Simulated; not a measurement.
# CaMn2As2 (P-3m1): equation of state

One table from this session's results is given with a row withheld; the runs are named, their logs left out.

Computed with an electronic-structure code (DFT PBE, scalar-relativistic, plane waves, PAW, unless a step's input says otherwise).

Spin polarisation is switched off on purpose; where the compound carries moments, volume, stiffness and gap are then not the real material's.

### The starting structure

Symmetry: P-3m1, No. 164, trigonal system. Conventional cell: a = 3.842 Å, b = 3.842 Å, c = 7.096 Å, α = 90.00°, β = 90.00°, γ = 120.00°. Ca (site symmetry -3m) is surrounded by 6 As at 2.93 Å. Around Mn (site symmetry 3m) lie 4 As at 2.27 to 2.43 Å and 3 Mn at 2.56 Å. As (site symmetry 3m) has 4 Mn at 2.27 to 2.43 Å and 3 Ca at 2.93 Å as nearest neighbours.

Structure file:

```
Ca Mn As
1.0
     3.84186    0.00000    0.00000
    -1.92093    3.32715    0.00000
     0.00000    0.00000    7.09583
Ca Mn As
1 2 2
Direct
  0.00000 0.00000 0.00000
  0.33333 0.66667 0.58946
  0.66667 0.33333 0.41054
  0.33333 0.66667 0.26951
  0.66667 0.33333 0.73049
```

This cell comes from an earlier session at PBE: 18.140 Å³/atom at 0.00 GPa, on a 12×12×6 mesh.

Volume factors to run: 0.980, 1.020, 0.960, 1.040.

Set-up of the first run:

Input file input.yaml:

```yaml
crystal:
  lattice:
    - [3.8160760203, 0.0, 0.0]
    - [-1.9080380101, 3.3048187764, 0.0]
    - [0.0, 0.0, 7.048207338]
  atoms:
    - { symbol: Ca, position: [0.0, 0.0, 0.0] }
    - { symbol: Mn, position: [0.3333333333, 0.6666666667, 0.5894552414] }
    - { symbol: Mn, position: [0.6666666667, 0.3333333333, 0.4105447586] }
    - { symbol: As, position: [0.3333333333, 0.6666666667, 0.269511389] }
    - { symbol: As, position: [0.6666666667, 0.3333333333, 0.730488611] }
basis:
  ecutwfc: 420
  ecutrho_ratio: 4
kpoints:
  mp_grid: { grid: [12, 12, 6] }
hamiltonian:
  xc: pbe
scf:
  occupations: { method: gaussian, width: 0.05 }
output:
  forces: true
  stress: true
  eigenvalues: true
relax:
  f_tol: 0.01
  max_steps: 40
  cell: { stress_tol: 0.1, fix: [volume] }
```

Launch:

```bash
> dft run input.yaml --threads 2 --pin off --max-ram 5120MiB --backend cpu --events-out ev --progress --plain --runs-dir out
```

Among the steps run: Scaling the volume by 0.980; Volume × 1.020; Volume × 0.960; Scaling the volume by 1.040.

One table of the session follows, with a row left open; its other results are not shown here.

It belongs to the step «Energy and pressure against volume». 

```
volume (Å³/atom)  energy (meV/atom)  pressure (GPa)
          17.415               8.71            4.02
          17.778                  ?               ?
          18.140               0.00            0.00
          18.503               1.97           -1.71
          18.866               7.61           -3.23
```

**Question.** Estimate the row for volume (Å³/atom) = 17.778.

Worked estimate for «energy (meV/atom)». A straight line through the neighbours (17.415, 8.71) and (18.140, 0.00) gives 8.71 + (0.00 − 8.71) × (17.778 − 17.415) / (18.140 − 17.415) = 4.35; a parabola fitted to 3 rows on both sides gives 2.24.

As computed: energy (meV/atom): 2.08; pressure (GPa): 1.90. In «energy (meV/atom)» the line misses by +2.27 and the parabola by +0.16.

Run times: 5 of the runs behind this (inputs of 5 atoms) needed 83 s to 2.4 min of wall time each (median 95 s), on 2 threads of Intel Xeon at 2.5 GHz (Skylake/Cascade Lake). The hosts were shared, and the program was a development build.
